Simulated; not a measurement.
## YN (rocksalt): gap against strain (uniaxial along [111], other directions held)

YN built on the rocksalt prototype, relaxed with r2SCAN, then strained (uniaxial along [111], other directions held; changes of length per length, axes as in the cell below) with the atoms relaxed again within the symmetry that is left. Space group Fm-3m (No. 225), cubic; conventional cell a = 4.896 Å, 14.67 Å³ an atom. Y has 6 N at 2.45 Å; N has 6 Y at 2.45 Å. Calculated for a static, non-magnetic cell.

```
Y N
1.0
     0.00000    2.44805    2.44805
     2.44805    0.00000    2.44805
     2.44805    2.44805    0.00000
Y N
1 1
Direct
  0.00000 0.00000 0.00000
  0.50000 0.50000 0.50000
```

Gaps are the least over each mesh (r2SCAN 10×10×10, HSE06 6×6×6 when unstrained) and the special points, which keep their unstrained names; stress is the change from the unstrained cell, compression positive.

```tsv
strain (%)	gap, r2SCAN (eV)	gap, HSE06 (eV)	edges, HSE06	stress along the strain, r2SCAN (GPa)	energy rise, r2SCAN (meV/atom)
-4.0	0.380	0.888	Γ → X	+14.23	25.7
-2.86	0.440	0.951	Γ → X	+10.09	13.0
0.0	0.582	1.094	Γ → X	0.00	0.0
+0.44	0.582	1.095	Γ → X	-1.51	0.3
+2.85	0.575	1.088	Γ → X	-9.58	12.7
```

Between zero and the nearest strains the slope of the HSE06 gap against strain is +0.050 eV per percent for negative and +0.002 for positive strain.

The meshes of the hybrids are coarse, so their gaps aren't converged to the digits shown.

Wall time of the runs with 2 atoms in the input: r2SCAN single point (5 runs), 1.8 to 9 s each; HSE06 single point (5 runs), 14 s to 1.7 min each. They ran on 2 to 4 threads of Arm Neoverse N1 or Arm Neoverse V1 (where recorded). This isn't a like-for-like benchmark. Some hosts were shared, so the times are rough. The program was a development build.
